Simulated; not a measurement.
Geometry optimisation: input, command and trajectory.

```yaml
crystal:
  lattice:
    - [0.0, 4.0028644421, 4.0028644421]
    - [4.0028644421, 0.0, 4.0028644421]
    - [4.0028644421, 4.0028644421, 0.0]
  atoms:
    - { symbol: Mg, position: [0.625, 0.625, 0.625] }
    - { symbol: Mg, position: [0.125, 0.625, 0.625] }
    - { symbol: Mg, position: [0.625, 0.625, 0.125] }
    - { symbol: Mg, position: [0.625, 0.125, 0.625] }
    - { symbol: Cu, position: [0.5, 0.5, 0.5] }
    - { symbol: Cu, position: [0.75, 0.75, 0.75] }
basis:
  ecutwfc: 420
kpoints:
  mp_grid: { grid: [4, 4, 4] }
hamiltonian:
  xc: pbe
scf:
  occupations: { method: gaussian, width: 0.1 }
  lower_state_search: "off"
output:
  forces: true
  stress: true
  eigenvalues: true
relax:
  adjacent_minimum: "off"
  f_tol: 0.04
  max_steps: 70
  cell: { stress_tol: 0.4 }
```

```bash
dft run input.yaml --threads 1 --pin off --max-ram 2560MiB --backend cpu --events-out ev --progress --plain --runs-dir out
```

Level of theory: DFT PBE, scalar-relativistic, plane waves, PAW.

Of 16 frames 10 are shown, positions in Å and forces in eV/Å; the SCF threshold varies from step to step. Steps run on the plane waves of an earlier cell, with a Pulay correction in the pressure. The basis is chosen afresh for the last frame, the zero of the energies, and at times for earlier ones too; energy and pressure step there, also at an unchanged geometry. Here that happened at steps 8 (-301 meV/atom, 10.0 GPa), 13 (-25 meV/atom, 0.9 GPa); the frames before carry an error of that size.

```xyz
6
Lattice="0.0000 4.0029 4.0029 4.0029 0.0000 4.0029 4.0029 4.0029 0.0000" Properties=species:S:1:pos:R:3:forces:R:3 pbc="T T T" step=1 free_energy_over_end_meV_per_atom=4146.86 pressure_GPa=76.33
Mg    5.0036    5.0036    5.0036    0.0000    0.0000    0.0000
Mg    5.0036    3.0021    3.0021    0.0000    0.0000    0.0000
Mg    3.0021    3.0021    5.0036    0.0000    0.0000    0.0000
Mg    3.0021    5.0036    3.0021    0.0000    0.0000    0.0000
Cu    4.0029    4.0029    4.0029    0.0000    0.0000    0.0000
Cu    6.0043    6.0043    6.0043    0.0000    0.0000    0.0000
6
Lattice="0.0000 4.3931 4.3931 4.3931 0.0000 4.3931 4.3931 4.3931 0.0000" Properties=species:S:1:pos:R:3:forces:R:3 pbc="T T T" step=3 free_energy_over_end_meV_per_atom=1924.45 pressure_GPa=33.51
Mg    5.4914    5.4914    5.4914    0.0000    0.0000    0.0000
Mg    5.4914    3.2949    3.2949    0.0000    0.0000    0.0000
Mg    3.2949    3.2949    5.4914    0.0000    0.0000    0.0000
Mg    3.2949    5.4914    3.2949    0.0000    0.0000    0.0000
Cu    4.3931    4.3931    4.3931    0.0000    0.0000    0.0000
Cu    6.5897    6.5897    6.5897    0.0000    0.0000    0.0000
6
Lattice="0.0000 4.5933 4.5933 4.5933 0.0000 4.5933 4.5933 4.5933 0.0000" Properties=species:S:1:pos:R:3:forces:R:3 pbc="T T T" step=4 free_energy_over_end_meV_per_atom=1261.44 pressure_GPa=19.84
Mg    5.7416    5.7416    5.7416    0.0000    0.0000    0.0000
Mg    5.7416    3.4450    3.4450    0.0000    0.0000    0.0000
Mg    3.4450    3.4450    5.7416    0.0000    0.0000    0.0000
Mg    3.4450    5.7416    3.4450    0.0000    0.0000    0.0000
Cu    4.5933    4.5933    4.5933    0.0000    0.0000    0.0000
Cu    6.8899    6.8899    6.8899    0.0000    0.0000    0.0000
6
Lattice="0.0000 4.9502 4.9502 4.9502 0.0000 4.9502 4.9502 4.9502 0.0000" Properties=species:S:1:pos:R:3:forces:R:3 pbc="T T T" step=6 free_energy_over_end_meV_per_atom=806.72 pressure_GPa=-1.31
Mg    6.1877    6.1877    6.1877    0.0000    0.0000    0.0000
Mg    6.1877    3.7126    3.7126    0.0000    0.0000    0.0000
Mg    3.7126    3.7126    6.1877    0.0000    0.0000    0.0000
Mg    3.7126    6.1877    3.7126    0.0000    0.0000    0.0000
Cu    4.9502    4.9502    4.9502    0.0000    0.0000    0.0000
Cu    7.4253    7.4253    7.4253    0.0000    0.0000    0.0000
6
Lattice="0.0000 4.9268 4.9268 4.9268 0.0000 4.9268 4.9268 4.9268 0.0000" Properties=species:S:1:pos:R:3:forces:R:3 pbc="T T T" step=8 free_energy_over_end_meV_per_atom=503.22 pressure_GPa=10.07
Mg    6.1585    6.1585    6.1585    0.0000    0.0000    0.0000
Mg    6.1585    3.6951    3.6951    0.0000    0.0000    0.0000
Mg    3.6951    3.6951    6.1585    0.0000    0.0000    0.0000
Mg    3.6951    6.1585    3.6951    0.0000    0.0000    0.0000
Cu    4.9268    4.9268    4.9268    0.0000    0.0000    0.0000
Cu    7.3902    7.3902    7.3902    0.0000    0.0000    0.0000
6
Lattice="0.0000 5.0837 5.0837 5.0837 0.0000 5.0837 5.0837 5.0837 0.0000" Properties=species:S:1:pos:R:3:forces:R:3 pbc="T T T" step=9 free_energy_over_end_meV_per_atom=300.85 pressure_GPa=6.67
Mg    6.3547    6.3547    6.3547    0.0000    0.0000    0.0000
Mg    6.3547    3.8128    3.8128    0.0000    0.0000    0.0000
Mg    3.8128    3.8128    6.3547    0.0000    0.0000    0.0000
Mg    3.8128    6.3547    3.8128    0.0000    0.0000    0.0000
Cu    5.0837    5.0837    5.0837    0.0000    0.0000    0.0000
Cu    7.6256    7.6256    7.6256    0.0000    0.0000    0.0000
6
Lattice="0.0000 5.4740 5.4740 5.4740 0.0000 5.4740 5.4740 5.4740 0.0000" Properties=species:S:1:pos:R:3:forces:R:3 pbc="T T T" step=11 free_energy_over_end_meV_per_atom=52.84 pressure_GPa=1.30
Mg    6.8425    6.8425    6.8425    0.0000    0.0000    0.0000
Mg    6.8425    4.1055    4.1055    0.0000    0.0000    0.0000
Mg    4.1055    4.1055    6.8425    0.0000    0.0000    0.0000
Mg    4.1055    6.8425    4.1055    0.0000    0.0000    0.0000
Cu    5.4740    5.4740    5.4740    0.0000    0.0000    0.0000
Cu    8.2110    8.2110    8.2110    0.0000    0.0000    0.0000
6
Lattice="0.0000 5.5974 5.5974 5.5974 0.0000 5.5974 5.5974 5.5974 0.0000" Properties=species:S:1:pos:R:3:forces:R:3 pbc="T T T" step=13 free_energy_over_end_meV_per_atom=12.92 pressure_GPa=0.85
Mg    6.9968    6.9968    6.9968    0.0000    0.0000    0.0000
Mg    6.9968    4.1981    4.1981    0.0000    0.0000    0.0000
Mg    4.1981    4.1981    6.9968    0.0000    0.0000    0.0000
Mg    4.1981    6.9968    4.1981    0.0000    0.0000    0.0000
Cu    5.5974    5.5974    5.5974    0.0000    0.0000    0.0000
Cu    8.3961    8.3961    8.3961    0.0000    0.0000    0.0000
6
Lattice="0.0000 5.6796 5.6796 5.6796 0.0000 5.6796 5.6796 5.6796 0.0000" Properties=species:S:1:pos:R:3:forces:R:3 pbc="T T T" step=14 free_energy_over_end_meV_per_atom=3.13 pressure_GPa=0.39
Mg    7.0996    7.0996    7.0996    0.0000    0.0000    0.0000
Mg    7.0996    4.2597    4.2597    0.0000    0.0000    0.0000
Mg    4.2597    4.2597    7.0996    0.0000    0.0000    0.0000
Mg    4.2597    7.0996    4.2597    0.0000    0.0000    0.0000
Cu    5.6796    5.6796    5.6796    0.0000    0.0000    0.0000
Cu    8.5195    8.5195    8.5195    0.0000    0.0000    0.0000
6
Lattice="0.0000 5.7533 5.7533 5.7533 0.0000 5.7533 5.7533 5.7533 0.0000" Properties=species:S:1:pos:R:3:forces:R:3 pbc="T T T" step=16 free_energy_over_end_meV_per_atom=0.00 pressure_GPa=0.04
Mg    7.1916    7.1916    7.1916    0.0000    0.0000    0.0000
Mg    7.1916    4.3149    4.3149    0.0000    0.0000    0.0000
Mg    4.3149    4.3149    7.1916    0.0000    0.0000    0.0000
Mg    4.3149    7.1916    4.3149    0.0000    0.0000    0.0000
Cu    5.7533    5.7533    5.7533    0.0000    0.0000    0.0000
Cu    8.6299    8.6299    8.6299    0.0000    0.0000    0.0000
```

The start puts this composition into another compound's structure type, which needn't suit it. The cell swells from 21.4 to 63.5 Å³ an atom, so the end can be far from any stable crystal. At the end the space group is Fd-3m (tolerance 0.05 Å).

Time: 80 s on 1 thread of Intel(R) Xeon(R) Platinum 8375C CPU @ 2.90GHz (Ice Lake), on a shared host, peak memory 0.65 GiB.

The k mesh is coarse.